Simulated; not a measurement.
A generator proposed this cell of Ga₅BSb₆.

```
Ga B Sb
1.0
     4.04616    0.00000    0.00000
     0.00000    4.04616    0.00000
     0.00000    0.00000   17.16639
Ga B Sb
5 1 6
Cartesian
  0.0000 0.0000 11.4443
  2.0231 2.0231 14.3053
  0.0000 0.0000 0.0000
  2.0231 2.0231 2.8611
  0.0000 0.0000 5.7221
  2.0231 2.0231 8.5832
  2.0231 0.0000 12.8748
  0.0000 2.0231 15.7359
  2.0231 0.0000 1.4305
  0.0000 2.0231 4.2916
  2.0231 0.0000 7.1527
  0.0000 2.0231 10.0137
```

Computed with DFT PBE, scalar-relativistic, plane waves, PAW. Plane waves to 420 eV, a k mesh through Γ of 4×4×1 on the computed 12-atom cell and Gaussian smearing (0.10 eV); no spin polarisation.

Formation energies are uncorrected and refer to the elements' standard structures at the same level.

Q: Estimate its pressure, forces and energy as it stands.

A: The pressure is 14.4 GPa (the mean over three directions, positive in compression), the largest force is 3.04 eV/Å, and the energy is +0.28 eV/atom against the elements. The shortest distance is 2.48 Å.

Q: Is it a good guess?

A: A rough one: relaxing gains about 0.27 eV/atom (the start's value is from the coarse mesh, so the gain is rough) in 12 ionic steps and ends at 0.00 eV/atom on the finer mesh. The symmetry stays P-4m2 (No. 115). The volume per atom grows by 18.8 %, from 23.4 to 27.8 Å³. The shortest distance goes from 2.48 Å (B–Sb and Ga–Sb) to 2.46 Å (B–Sb). Conventional cell: a = 4.265 Å, c = 18.349 Å. Around Ga on a site of symmetry 2mm lie 4 Sb at 2.66 Å; around B lie 4 Sb at 2.46 Å; Sb on its first site is surrounded by 4 Ga at 2.66 Å; 4 more sites not described.

The last run used a 10×10×2 mesh (in the run's order of axes) for its 12-atom cell and Gaussian smearing of 0.10 eV. Spin–orbit coupling, which can matter for Sb, is left out. The relaxation can't lower the symmetry of the start, and the grade says only how near the guess is to its own end. A structure relaxed within its symmetry needn't be a true minimum.

Wall times with 12 atoms in the input, where recorded: PBE single point, 9.1 s; PBE cell relaxation (2 runs), 83 s to 11 min each. They ran on one thread of Intel Xeon Platinum 8488C (Sapphire Rapids). Launch command: `dft run input.yaml --threads 1 --pin off --max-ram 2560MiB --backend cpu --events-out ev --progress --plain --runs-dir out`. The times give a sense of scale, and aren't a controlled comparison. The hosts were shared, so the times are rough. The program was a development build.
